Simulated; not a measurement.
The numbers come from plane-wave PAW DFT: PBE, no spin polarisation, 420 eV, 7×7×8 Γ-centred k points, fermi-dirac occupations (width 0.1 eV). Nothing was relaxed.

Computed maps in the lattice plane spanned by a (left to right, 5.00 Å, 15 points from zero) and b (bottom to top, 6.41 Å, 19 points from zero), 67° apart, at height 0.750 along c. The fields are smooth PAW ones with compensation charges, not the true ones near nuclei.

Valence density. Digits on a logarithmic scale: 0 up to 0.03 e/Å³, each further digit a factor of 1.6, 9 from 1.3 e/Å³ up:
```
554334555544334
777543344443346
899864333333357
988986322222358
975797521111257
886798631111136
799898631000124
578887531000012
245666421000001
123444321000000
123333322110001
223444433211111
234555554322112
234566665432222
234566566543222
234565346654322
234566325654322
223456555654322
333345666654333
```

ELF. Ten even steps from '0' (0.00) to '9' (0.91):
```
442124666664112
998511344442127
999961012321048
833896101110059
800189400110049
950079710000028
997589820000005
589999720000001
136776310000000
001121100000000
222222222210001
367888877521001
479999999852101
379999999974111
379997679996311
369995547998521
258995344898631
125787423788521
111367755776311
```

Task: The cell is BaSi. Which atoms lie within 0.2 Å of this plane, and where (fractions of a and b)?

Result: Ba at (0.14, 0.72), Si at (0.44, 0.13). The whole cell:
```xyz
4
Lattice="4.9973 0.0000 0.0000 2.4987 -5.9005 0.0000 0.0000 0.0000 -4.2483" Properties=species:S:1:pos:R:3 pbc="T T T"
Ba    2.4987   -4.2484   -3.1862
Ba    4.9973   -1.6522   -1.0621
Si    2.4987   -0.7553   -3.1862
Si    4.9973   -5.1453   -1.0621
```

Origin: a known structure type with other elements, at an estimated volume, so it need not be a known compound.

Timing: the run behind this (4 atoms in its input) took 45 s (wall time) on one thread (processor not recorded). The program was a development build.
